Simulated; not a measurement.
**CaSn₂O₅ under compression: one row to predict**

The structure comes from a proposed guess, relaxed at this level; another structure or a mixture of phases may lie lower.

The calculation used DFT PBE, scalar-relativistic, plane waves, PAW. The final run on the 16-atom cell used 420 eV, a Γ-centred 8×8×4 mesh, 0.02 eV smearing and no spin polarisation.

```
Ca Sn O
1.0
     2.00006   -5.45083    0.00000
     2.00006    5.45083    0.00000
     0.00000    0.00000   10.85294
Ca Sn O
2 4 10
Direct
  0.80722 0.19278 0.75000
  0.19278 0.80722 0.25000
  0.13177 0.86823 0.93717
  0.13177 0.86823 0.56283
  0.86823 0.13177 0.43717
  0.86823 0.13177 0.06283
  0.95250 0.04750 0.89080
  0.95250 0.04750 0.60920
  0.19878 0.80122 0.75000
  0.30580 0.69420 0.05326
  0.30580 0.69420 0.44674
  0.04750 0.95250 0.39080
  0.04750 0.95250 0.10920
  0.80122 0.19878 0.25000
  0.69420 0.30580 0.94674
  0.69420 0.30580 0.55326
```

The cell was set to several volumes, with shape and atoms relaxed at each where symmetry leaves them free. Pressure is positive in compression, and energies count from the lowest row.

```csv
row,V (Å³/atom),P (GPa),ΔE (meV/atom),gap on mesh (eV)
1,13.015,20.78,102.4,2.40
2,13.459,?,?,?
3,13.902,8.67,22.6,1.95
4,14.346,3.96,5.3,1.74
5,14.790,0.00,0.0,1.54
6,15.234,-3.34,4.7,1.36
7,15.677,-6.10,17.9,1.20
8,16.269,-9.05,46.1,1.01
```

Task: Find B = −V·ΔP/ΔV from rows 4 and 6 and from rows 1 and 3, and from the two its slope B′ and its value B0 at zero pressure.

Result: Rows 4 and 6 give −(14.346 + 15.234)/2 × (-3.34 − (3.96))/(15.234 − 14.346) = 121.6 GPa at a mean pressure of 0.31 GPa. Rows 1 and 3 give −(13.015 + 13.902)/2 × (8.67 − (20.78))/(13.902 − 13.015) = 183.7 GPa at a mean pressure of 14.73 GPa. So B′ = (183.7 − 121.6)/(14.73 − (0.31)) = 4.31 and B0 = 121.6 − 4.31 × (0.31) = 120.3 GPa. A third-order Birch–Murnaghan fit to all the energies gives B0 = 120.1 GPa and B′ = 4.8.

Task: Estimate the pressure and energy of row 2.

Result: From row 5, V0 = 14.790 × (1 + (0.00)/120.3) = 14.790 Å³/atom. Murnaghan's form P = (B0/B′)·[(V0/V)^B′ − 1] gives (120.3/4.31) × [(14.790/13.459)^4.31 − 1] = 14.00 GPa; the computed pressure is 14.23 GPa, so the estimate is off by -0.23 GPa. The work of compression from row 3, with the mean of the two pressures, gives ΔE = 22.6 + (14.00 + 8.67)/2 × (13.902 − 13.459)/160.2 × 1000 = 53.9 meV/atom (1 eV/Å³ = 160.2 GPa); the computed value is 54.1 meV/atom.

Task: Fit the gap against pressure through the other rows and estimate it at the computed pressure of row 2.

Result: Over the 7 rows the mean pressure is 2.1314 GPa and the mean gap is 1.600 eV. The sums of products of deviations are S_xx = 621.1 and S_xy = 28.79, so the slope is 28.79/621.1 = 0.04635 (r = 0.99, rms misfit 0.05 eV). At 14.23 GPa the line gives 1.600 + (0.04635) × (14.23 − 2.1314) = 2.16 eV. The computed value is 2.17 eV, so the line is off by -0.01 eV, no more than the largest miss among the fitted rows (0.07 eV).

Kohn–Sham gaps at this level usually fall short of measured ones. All volumes keep the k mesh of the relaxed cell. A later test with randomly moved atoms came back to the same energy, though modes that don't fit the test's cell weren't probed.

Wall times with 16 atoms in the input, where recorded: PBE cell relaxation (2 runs), 1.9 to 5.7 min each; PBE fixed-volume relaxation (7 runs), 7.2 to 10 min each. They ran on one thread of Intel Xeon at 2.7 GHz. Launch command: `dft run input.yaml --threads 1 --pin off --max-ram 2560MiB --backend cpu --events-out ev --progress --plain --runs-dir out`. Each time covers all that its run computed. The hosts were shared, and the program was a development build.
